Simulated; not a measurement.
# LaSe: the cost of one run

Method: DFT PBEsol, scalar-relativistic, plane waves, PAW.

### Step 1. The system as given

The structure is cubic, space group Fm-3m (No. 225). Conventional cell: a = 6.070 Å, b = 6.070 Å, c = 6.070 Å, α = 90.00°, β = 90.00°, γ = 90.00°. La (site symmetry m-3m) has 6 Se at 3.04 Å as nearest neighbours. Se (site symmetry m-3m) has 6 La at 3.04 Å as nearest neighbours.

Structure file:

```cif
data_structure
_symmetry_space_group_name_H-M 'Fm-3m'
_symmetry_Int_Tables_number 225
_cell_length_a 6.0700
_cell_length_b 6.0700
_cell_length_c 6.0700
_cell_angle_alpha 90.000
_cell_angle_beta 90.000
_cell_angle_gamma 90.000
_cell_volume 223.65
loop_
_atom_site_label
_atom_site_type_symbol
_atom_site_symmetry_multiplicity
_atom_site_Wyckoff_symbol
_atom_site_fract_x
_atom_site_fract_y
_atom_site_fract_z
_atom_site_occupancy
La1 La 4 a 0.00000 0.00000 0.00000 1
Se1 Se 4 b 0.50000 0.00000 0.00000 1
```

### Step 2. Relaxing cell and atoms: LaSe, no spin

File input.yaml:

```yaml
crystal:
  lattice:
    - [0.0, 3.035, 3.035]
    - [3.035, 0.0, 3.035]
    - [3.035, 3.035, 0.0]
  atoms:
    - { symbol: La, position: [0.0, 0.0, 0.0] }
    - { symbol: Se, position: [0.5, 0.5, 0.5] }
scf:
  occupations: { method: gaussian, width: 0.05 }
output:
  forces: true
  stress: true
  eigenvalues: true
  write_density: true
  write_potential: true
  elf: true
  volumetric_format: npy
kpoints:
  mp_grid: { grid: [12, 12, 12] }
hamiltonian:
  xc: pbesol
relax:
  f_tol: 0.005
  max_steps: 60
  cell: { stress_tol: 0.03 }
```

On the command line:

```sh
$ dft run input.yaml --threads 4 --pin off --max-ram 8192MiB --backend cpu --events-out ev --progress --plain --runs-dir out
```

**Question.** How long does this run take on 4 threads of Arm Neoverse V1, shared host, and how much memory does it need?

About 7.1 s, with a peak of 0.43 GiB.
